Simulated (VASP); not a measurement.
Here is a VASP 6.6.1 calculation.

Contents of INCAR:

```
SYSTEM = CaO
PREC     = Accurate       ! precision mode
ENCUT    = 520            ! plane-wave cutoff, eV
EDIFF    = 1E-6           ! SCF threshold, eV
ISMEAR   = 0              ! smearing method
SIGMA    = 0.05           ! smearing width, eV
LREAL    = .FALSE.        ! projectors in reciprocal space
LASPH    = .TRUE.         ! aspherical terms in the spheres
NELM     = 60             ! most SCF steps
ALGO     = Normal         ! electronic algorithm
ISIF     = 2              ! what is computed and relaxed
LWAVE    = .FALSE.        ! write WAVECAR
LCHARG   = .TRUE.         ! write CHGCAR
LDIPOL   = .TRUE.       
IDIPOL   = 3            
DIPOL    = 0.5 0.5 0.500
GGA      = CA             ! functional
LVHAR    = .TRUE.       
LVACPOTAV= .TRUE.       
KPAR     = 2
```

Contents of KPOINTS:

```
regular mesh
0
G
  10 10 1
  0 0 0
```

The input POSCAR:

```
CaO                                     
1.0
    3.3359035100      0.0000000000      0.0000000000
    0.0000000000      3.3359035100      0.0000000000
    0.0000000000      0.0000000000     27.3251892100
  Ca              O             
     4     4
Direct
     0.0000000000000000    1.0000000000000000    0.3714068041924364
     0.5000000000000000    0.5000000000000000    0.4568276534450509
     0.0000000000000000    0.0000000000000000    0.5431723465549491
     0.5000000000000000    0.5000000000000000    0.6285931958075637
     0.5000000000000000    0.5000000000000000    0.3724926913199366
     0.0000000000000000    0.0000000000000000    0.4562611795078186
     0.5000000000000000    0.5000000000000000    0.5437388204921814
     0.0000000000000000    1.0000000000000000    0.6275073086800633
```

Potentials or basis: VASP PAW LDA potentials, release 64 (Ca_sv, O).

Launch:

```sh
$ cat potpaw_LDA.64/Ca_sv/POTCAR potpaw_LDA.64/O/POTCAR > POTCAR
$ mpirun -np 2 vasp_std > vasp.out
```

(1) Estimate the ionisation potential of the upper face.

(2) Estimate the largest force.

## Answers

(1) 4.35 eV.

(2) 0.021 eV/Å.

Run time: the VASP run behind this needed 2.5 min of wall time on 2 MPI ranks of Intel Xeon 6975P-C (Granite Rapids). The host was shared with other jobs, which can slow a run.
